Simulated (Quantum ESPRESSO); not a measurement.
The system is Si3F4.

```
Si F
1.0
     2.86187    0.00000    0.00000
    -1.43094    2.47846    0.00000
     0.00000    0.00000   11.29251
Si F
3 4
Direct
  0.00000 0.00000 0.24493
  0.00000 0.00000 0.75507
  0.00000 0.00000 0.50000
  0.33333 0.66667 0.37138
  0.66667 0.33333 0.62862
  0.66667 0.33333 0.87527
  0.33333 0.66667 0.12473
```

The cell was built by a generator and needn't be a form met in nature.

Below is the output of Quantum ESPRESSO 7.5 for this cell. Logs are shortened: lines on timing, memory, paths and dates and some standing lists are left out, and cuts for length are marked.

```text
This program is part of the open-source Quantum ESPRESSO suite
     for quantum simulation of materials; please cite
         "P. Giannozzi et al., J. Phys.:Condens. Matter 21 395502 (2009);
         "P. Giannozzi et al., J. Phys.:Condens. Matter 29 465901 (2017);
         "P. Giannozzi et al., J. Chem. Phys. 152 154105 (2020);
     in publications or presentations arising from this work. More details at

     Message from routine setup:
     using ibrav=0 with symmetry is DISCOURAGED, use correct ibrav instead

     G-vector sticks info
     --------------------
     sticks:   dense  smooth     PW     G-vecs:    dense   smooth      PW
     Sum         889     439    139                84167    29711    4897

     Using Slab Decomposition

     bravais-lattice index     =            0
     lattice parameter (alat)  =       5.4082  a.u.
     unit-cell volume          =     540.5286 (a.u.)^3
     number of atoms/cell      =            7
     number of atomic types    =            2
     number of electrons       =        40.00
     number of Kohn-Sham states=           28
     kinetic-energy cutoff     =      55.0000  Ry
     charge density cutoff     =     440.0000  Ry
     scf convergence threshold =      1.4E-09
     mixing beta               =       0.5000
     number of iterations used =            8  plain     mixing
     Exchange-correlation=  SLA  PW   PBX  PBC
                           (   1   4   3   4   0   0   0)

     celldm(1)=   5.408159  celldm(2)=   0.000000  celldm(3)=   0.000000
     celldm(4)=   0.000000  celldm(5)=   0.000000  celldm(6)=   0.000000

     crystal axes: (cart. coord. in units of alat)
               a(1) = (   1.000000   0.000000   0.000000 )
               a(2) = (  -0.500000   0.866025   0.000000 )
               a(3) = (   0.000000   0.000000   3.945843 )

     reciprocal axes: (cart. coord. in units 2 pi/alat)
               b(1) = (  1.000000  0.577350 -0.000000 )
               b(2) = (  0.000000  1.154701  0.000000 )
               b(3) = (  0.000000 -0.000000  0.253431 )

     PseudoPot. # 1 for Si read from file:
     Si.pbe-n-rrkjus_psl.1.0.0.UPF
[... 41 lines left out ...]
        k(    1) = (   0.0000000   0.0000000   0.0000000), wk =   0.0055096
        k(    2) = (   0.0000000   0.0000000   0.0844771), wk =   0.0110193
        k(    3) = (   0.0000000   0.1049728   0.0000000), wk =   0.0330579
        k(    4) = (   0.0000000   0.1049728   0.0844771), wk =   0.0330579
        k(    5) = (   0.0000000   0.2099456   0.0000000), wk =   0.0330579
        k(    6) = (   0.0000000   0.2099456   0.0844771), wk =   0.0330579
[... 34 lines left out ...]
        k(   41) = (  -0.1818182   0.4198911  -0.0844771), wk =   0.0661157
        k(   42) = (  -0.1818182   0.5248639  -0.0844771), wk =   0.0661157

     Dense  grid:    84167 G-vectors     FFT dimensions: (  40,  40, 144)

     Smooth grid:    29711 G-vectors     FFT dimensions: (  25,  25, 108)

     Initial potential from superposition of free atoms

     starting charge      39.9983, renormalised to      40.0000
     Starting wfcs are   28 randomized atomic wfcs

     Self-consistent Calculation

     iteration #  1     ecut=    55.00 Ry     beta= 0.50
     Davidson diagonalization with overlap
     ethr =  1.00E-02,  avg # of iterations =  3.1

     total energy              =    -228.00353556 Ry
     estimated scf accuracy    <       0.68216563 Ry
[... 78 lines left out ...]
     iteration # 13     ecut=    55.00 Ry     beta= 0.50
     Davidson diagonalization with overlap
     ethr =  5.46E-12,  avg # of iterations =  2.7

     End of self-consistent calculation

          k = 0.0000 0.0000 0.0000 (  3747 PWs)   bands (ev):

   -19.2141 -19.0231 -16.2929 -16.2359  -4.6600  -3.0404  -1.2703   0.7055
     0.7055   0.7644   0.7644   1.0957   2.7210   3.5525   3.5525   3.5733
     3.5733   4.6172   5.9726   8.3174  10.3639  13.2105  14.7203  15.3958
    15.3958  16.1723  16.1723  16.6670
[... 283 lines left out ...]
   -18.5043 -18.4679 -15.7232 -15.7097  -3.2626  -2.7519  -1.6273  -1.2136
    -0.7025  -0.6188   0.4345   0.4597   2.1158   2.1707   2.4055   2.5234
     5.1362   6.3494   6.9964   7.9027   8.3761   8.6513  10.2268  11.5841
    12.3113  12.5345  13.4037  14.7024

     the Fermi energy is     8.7338 ev

!    total energy              =    -228.31454029 Ry
     estimated scf accuracy    <          1.2E-11 Ry
     smearing contrib. (-TS)   =      -0.00167815 Ry
     internal energy E=F+TS    =    -228.31286214 Ry

     The total energy is F=E-TS. E is the sum of the following terms:
     one-electron contribution =     -96.87081154 Ry
     hartree contribution      =      74.77982075 Ry
     xc contribution           =     -55.94836260 Ry
     ewald contribution        =    -150.27350875 Ry

     convergence has been achieved in  13 iterations

     Forces acting on atoms (cartesian axes, Ry/au):

     atom    1 type  1   force =     0.00000000    0.00000000   -0.16627987
     atom    2 type  1   force =     0.00000000   -0.00000000    0.16627987
     atom    3 type  1   force =     0.00000000    0.00000000    0.00000000
     atom    4 type  2   force =    -0.00000000   -0.00000000    0.01819455
     atom    5 type  2   force =     0.00000000   -0.00000000   -0.01819455
     atom    6 type  2   force =    -0.00000000   -0.00000000    0.02172851
     atom    7 type  2   force =    -0.00000000   -0.00000000   -0.02172851

     Total force =     0.238546     Total SCF correction =     0.000014

     Computing stress (Cartesian axis) and pressure

          total   stress  (Ry/bohr**3)                   (kbar)     P=      322.98
   0.00136499   0.00000000   0.00000000          200.80        0.00        0.00
   0.00000000   0.00136499   0.00000000            0.00      200.80        0.00
   0.00000000   0.00000000   0.00385664            0.00        0.00      567.33

=------------------------------------------------------------------------------=
   JOB DONE.
=------------------------------------------------------------------------------=
```

Task: What input gives this log?

Result: Single point with PBE, no spin polarisation. The files as run (others can give the same):

pw.in
```
&CONTROL
  calculation = 'scf'
  prefix = 'pwscf'
  outdir = './tmp'
  pseudo_dir = './pseudo'
  tprnfor = .true.
  tstress = .true.
  disk_io = 'nowf'
/
&SYSTEM
  ibrav = 0
  nat = 7
  ntyp = 2
  ecutwfc = 55
  ecutrho = 440
  nbnd = 28
  occupations = 'smearing'
  smearing = 'fd'
  degauss = 0.00367493
/
&ELECTRONS
  conv_thr = 1.4d-09
  electron_maxstep = 120
  mixing_beta = 0.5
/
ATOMIC_SPECIES
Si    28.0850 Si.pbe-n-rrkjus_psl.1.0.0.UPF
F     18.9984 f_pbe_v1.4.uspp.F.UPF
CELL_PARAMETERS angstrom
   2.8618744300    0.0000000000    0.0000000000
  -1.4309372200    2.4784559600    0.0000000000
   0.0000000000    0.0000000000   11.2925060000
ATOMIC_POSITIONS crystal
Si     0.0000000000    0.0000000000    0.2449317600
Si     0.0000000000    0.0000000000    0.7550682400
Si     0.0000000000    0.0000000000    0.5000000000
F      0.3333333300    0.6666666700    0.3713778000
F      0.6666666700    0.3333333300    0.6286222000
F      0.6666666700    0.3333333300    0.8752698900
F      0.3333333300    0.6666666700    0.1247301100
K_POINTS automatic
11 11 3 0 0 0
```

Potentials or basis: SSSP 1.3 efficiency PBE.
Run with:
```bash
$ OMP_NUM_THREADS=1 pw.x -in pw.in > pw.out
```

Caveat: the pressure on the cell as given is tens of GPa.

Time and hardware: the PBE single point behind this (7 atoms in its input) took 67 s of wall time on one thread of Intel Xeon Platinum 8488C (Sapphire Rapids). The host was shared, so the time is rough.
